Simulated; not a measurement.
The calculation used DFT PBE, scalar-relativistic, plane waves, PAW. Cutoff 420 eV, Γ-centred meshes of about 0.25 Å⁻¹ or finer for metals and 0.3 Å⁻¹ for insulators (2π included), Gaussian smearing. No spin polarisation.

All energies are static (0 K, no zero-point motion).

Two relaxed structures of RbAg4:

A. Space group P-6m2 (No. 187), hexagonal, a = 5.780 Å, c = 4.649 Å. Around Rb lie 3 Ag at 3.34 Å, 12 Ag at 3.71 Å and 2 Rb at 4.65 Å; Ag on a site of symmetry -6m2 has 6 Ag at 2.88 Å and 3 Rb at 3.34 Å; Ag on a site of symmetry mm2 has 6 Ag at 2.84–2.94 Å and 4 Rb at 3.71 Å.

B. Space group P6/mmm (No. 191), hexagonal, a = 5.724 Å, c = 9.999 Å. Rb on its first site is surrounded by 6 Ag at 3.31 Å and 12 Ag at 3.70 Å; Rb on its second site has 12 Ag at 3.90 Å; Ag on a site of symmetry 2mm is surrounded by 6 Ag at 2.86–2.87 Å and 4 Rb at 3.70–3.90 Å; Ag on a site of symmetry -6m2 has 6 Ag at 2.87 Å, 3 Rb at 3.31 Å and 3 Ag at 3.31 Å.

**Question.** Which would you expect to be lower, and how large is the difference?

**Answer.** B is lower, by 10 meV/atom. A has space group P-6m2 (No. 187), 26.9 Å³/atom and no gap on its mesh; B has space group P6/mmm (No. 191), 28.4 Å³/atom and no gap. Counting all near atoms (those within 1.25 times the shortest distance at each site; a plus sign parts nearer from farther groups; a slash parts the counts of unlike sites), A has Rb 3+12, Ag 6/6+3 and B has Rb 12/6+12, Ag 6/6+6. The lower one is the more open, so pressure narrows the difference. Even the lower one lies +0.11 eV/atom against the reference forms of the elements (uncorrected), so neither is stable at this level. Both come from trial cells of a structure search, whose lowest cell (Cm, 33.4 Å³/atom) lies 20 meV/atom below the lower of the two.

For metals, differences of a few meV/atom aren't resolved. Cells relaxed within their symmetry can be saddle points. Some structure types and database cells were kept out of the candidates from the start, so a known form may be missing.

Cost: 3 of the runs behind this (PBE cell relaxation; inputs of 5 to 10 atoms) needed 65 s to 2.1 min of wall time each, on 1 to 4 threads of Intel Xeon Platinum 8259CL (Skylake/Cascade Lake). Launch command of the longest: `dft run input.yaml --threads 4 --pin off --max-ram 10240MiB --backend cpu --events-out ev --progress --plain --runs-dir out`. The hosts were shared with other jobs. The program was a development build.
